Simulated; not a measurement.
# Kick test of a cell of AlRu

The cell was reached from a generator's guess, though it ends in a space group that the Crystallography Open Database lists for this formula.

The calculation used an electronic-structure code, DFT PBE, scalar-relativistic, plane waves, PAW. Plane waves to 420 eV, a k mesh through Γ of 18×18×18 on the computed 2-atom cell and Gaussian smearing (0.10 eV); no spin polarisation.

The cell below (2 atoms, space group Pm-3m (No. 221)) is relaxed within its symmetry.

```
Al Ru
1.0
     3.00368    0.00000    0.00000
     0.00000    3.00368    0.00000
     0.00000    0.00000    3.00368
Al Ru
1 1
Cartesian
  1.5018 1.5018 1.5018
  0.0000 0.0000 0.0000
```

For the test a repeat of it with 8 atoms (edges 3.00, 6.01, 6.01 Å) was strained at random (σ = 1.5 % a component), the atoms were moved at random (σ = 0.10 Å), and all was relaxed again on a coarse 8×4×4 mesh (in the run’s order of axes) with 0.20 eV smearing, with no symmetry imposed.

Q: Is the structure stable against such a distortion?

A: It returns, within 1 meV/atom of the unmoved cell on that mesh and with the same symmetry when read at 0.1 Å. So it is stable against the distortions that fit this cell and that this random move excites. Modes that don't fit the cell aren't tested.

Wall times, where recorded: PBE single point (8 atoms), 8.6 s; PBE cell relaxation (2 runs, 2 to 8 atoms), 24 s to 3.5 min each. They ran on one thread of Arm Neoverse V1. Each time covers all that its run computed. The hosts were shared, so the times are rough. The program was a development build.
